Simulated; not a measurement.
## RbVCl$_{3}$: which magnetic state is lowest?

Method: DFT PBE+U, scalar-relativistic, plane waves, PAW.

```
CELL_PARAMETERS angstrom
5.02515 0.00000 0.00000
0.00000 5.02515 0.00000
0.00000 0.00000 5.02515
ATOMIC_POSITIONS crystal
Rb 0.00000 0.00000 0.00000
V 0.50000 0.50000 0.50000
Cl 0.50000 0.50000 0.00000
Cl 0.50000 0.00000 0.50000
Cl 0.00000 0.50000 0.50000
```

```json
{
  "plane-wave cutoff": "420 eV",
  "Γ-centred k-mesh": "8×8×8",
  "occupation rule": "Gaussian smearing, 0.05 eV",
  "U_eff on Löwdin-orthogonalised atomic d orbitals": "V 4 eV",
  "list of starting moments (μB, in atom order)": "0 3 0 0 0",
  "check for lower electronic states after the SCF": "on"
}
```

All runs keep this geometry, which isn't relaxed for the lowest state (largest force there 0.000 eV/Å, pressure 1.7 GPa) and needn't be a stable compound; relaxing each order can shift differences of a few meV. A propagation vector, in units of the reciprocal vectors, doubles the cell, which takes an equally dense mesh. Site moments are spin moments in atom-centred spheres that scale with the neighbour distance. The states are those that the runs reached from these starts; a lower one can exist.

Question: Starts tried: no spin; ferromagnetic; antiferromagnetic, doubled cell, propagation vector (1/2, 1/2, 1/2). Which state comes out lowest, and what are the moments?

Answer: The lowest state is antiferromagnetic, reached from the start “antiferromagnetic, doubled cell, propagation vector (1/2, 1/2, 1/2)”, with site moments (μB) V +2.53, V -2.53.

| start | ends | energy above lowest (meV/atom) | site moments (μB) | gap on mesh (eV) | P (GPa) |
| --- | --- | --- | --- | --- | --- |
| no spin | non-magnetic | 835 | none over 0.05 | metal | -1.4 |
| ferromagnetic | ferromagnetic | 6.81 | V +2.52 | 3.25 | 1.9 |
| antiferromagnetic, doubled cell, propagation vector (1/2, 1/2, 1/2) | antiferromagnetic | 0.00 | V +2.53, V -2.53 | 3.83 | 1.7 |

Symmetry holds off the tilts and polar distortions that many cubic perovskites undergo.

Cost: 3 runs of about 2.6 core-minutes in all, on Arm Neoverse V1 (shared hosts).